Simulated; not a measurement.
Free-standing sheet of EuCl₂, relaxed with PBE+U+D3(BJ):

```xyz
3
Lattice="4.1311 0.0000 0.0000 -2.0655 3.5776 0.0000 0.0000 0.0000 32.0000" Properties=species:S:1:pos:R:3 pbc="T T F"
Eu    0.0000    0.0000   16.0000
Cl    0.0000    2.3851   17.6613
Cl    0.0000    2.3851   14.3387
```

All runs: unnamed code, plane waves and PAW. First level: PBE+U+D3(BJ), scalar-relativistic. Settings: cutoff 420 eV, Γ-centred mesh 6×6×1 on the computed 3-atom cell, Gaussian smearing of 0.02 eV; U_eff Eu 6.00 eV on the f shells (Löwdin-orthogonalised atomic orbitals); collinear spin with starting moments 7.6 0.0 0.0 μB. The sheet is isolated along c (Coulomb cut-off).

```
Band gap on the sampled k points                  : 3.39 eV
Least direct gap                                  : 3.47 eV
Ionisation potential from the Kohn-Sham band edge : 7.00 eV
Electron affinity from the Kohn-Sham band edge    : 3.61 eV
Moment                                            : 7.00 μB per cell
```

(1) What does PBE+U+D3(BJ) with spin-orbit coupling give at the same atoms (6×6×1 mesh, 420 eV, moments along c)?

The easy axis wasn't searched, and levels with spin-orbit coupling depend on the moments' direction.

The sheet is a generated trial structure of the 1H type, which may not exist.

## Answers

(1) Band gap on the sampled k points 3.16 eV; least direct gap 3.26 eV; ionisation potential from the Kohn-Sham band edge 6.78 eV; electron affinity from the Kohn-Sham band edge 3.62 eV.

Spin-orbit coupling narrows the gap by 0.23 eV: against the vacuum the valence top moves by +0.22 eV and the conduction bottom by 0.00 eV.

Wall time of the runs with 3 atoms in the input: PBE+U+D3(BJ) single point, 23 s; PBE+U+D3(BJ) single point with spin-orbit coupling, 96 s. They ran on 4 threads of Intel Xeon 6975P-C (Granite Rapids). Launch command: `dft run input.yaml --threads 4 --pin off --max-ram 10240MiB --backend cpu --events-out ev --progress --plain --runs-dir out`. The times give a sense of scale, and aren't a controlled comparison. The hosts were shared, so the times are rough. The program was a development build.
